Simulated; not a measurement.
Method: DFT PBE, scalar-relativistic, plane waves, PAW. Cutoff 420 eV, Γ-centred meshes of about 0.25 Å⁻¹ or finer for metals and 0.3 Å⁻¹ for insulators (2π included), Gaussian smearing. No spin polarisation.

All energies are static (0 K, no zero-point motion).

Compare these two cells of Sn2TeAs2, each relaxed at this level.

A.

Space group Amm2 (No. 38). a = 8.670 Å, b = 5.741 Å, c = 5.816 Å, α = 90.00°, β = 90.00°, γ = 90.00°
| atom | site | symmetry | x | y | z |
| --- | --- | --- | --- | --- | --- |
| Sn | 4c | .m. | 0.2000 | 0.5000 | 0.7467 |
| Te | 2b | mm2 | 0.5000 | 0.5000 | 0.5404 |
| As | 4c | .m. | 0.1415 | 0.5000 | 0.2484 |

B.

Space group P3m1 (No. 156). a = 4.091 Å, b = 4.091 Å, c = 9.175 Å, α = 90.00°, β = 90.00°, γ = 120.00°
```json
{"atom": "Sn", "site": "1a", "symmetry": "3m.", "x": "0.0000", "y": "0.0000", "z": "0.2001"}
{"atom": "Sn", "site": "1b", "symmetry": "3m.", "x": "0.3333", "y": "0.6667", "z": "0.8228"}
{"atom": "Te", "site": "1a", "symmetry": "3m.", "x": "0.0000", "y": "0.0000", "z": "0.6187"}
{"atom": "As", "site": "1b", "symmetry": "3m.", "x": "0.3333", "y": "0.6667", "z": "0.3574"}
{"atom": "As", "site": "1c", "symmetry": "3m.", "x": "0.6667", "y": "0.3333", "z": "0.0010"}
```

Question: Which form is favoured at zero pressure, and by what margin per atom?

Answer: A is lower, by 22 meV/atom. A has space group Amm2 (No. 38), 29.0 Å³/atom and no gap on its mesh; B has space group P3m1 (No. 156), 26.6 Å³/atom and no gap. Counting As or Te atoms around Sn (for each partner element, those within 1.25 times its shortest distance or 1.15 times the sum of covalent radii, where it is the nearest in units of that sum or under 1.3), A has Sn 5 and B has Sn 6. A holds As–As pairs (shortest 2.45 Å); in B the shortest As–As distance is 4.03 Å. In A, around Sn lie 1 Te at 2.86 Å, 4 As at 2.91–2.96 Å and 1 Sn at 3.47 Å; Te has 2 Sn at 2.86 Å; around As lie 1 As at 2.45 Å and 4 Sn at 2.91–2.96 Å. In B, Sn on its first site is surrounded by 3 As at 2.77 Å and 3 As at 2.99 Å; around Te lie 3 Sn at 3.01 Å and 3 As at 3.37 Å; As on its first site is surrounded by 3 Sn at 2.77 Å and 3 Te at 3.37 Å; 2 more sites not described. Both come from trial cells of a structure search.

For metals, differences of a few meV/atom aren't resolved. Weakly bound directions are ill-defined at this level, which has no dispersion term (P3m1), and this can change margins and order among such cells. These runs have no spin–orbit coupling, which can matter for Te. Cells relaxed within their symmetry can be saddle points.

Wall times, where recorded: PBE cell relaxation (2 runs, 5 atoms), 4 to 6.3 min each on one thread; PBE phonon run, 11 min on 3 threads. They ran on Arm Neoverse V2. Launch command of the longest: `dft run input.yaml --threads 3 --pin off --max-ram 7680MiB --backend cpu --events-out ev --progress --plain --runs-dir out`. This isn't a like-for-like benchmark. The hosts were shared, and the program was a development build.
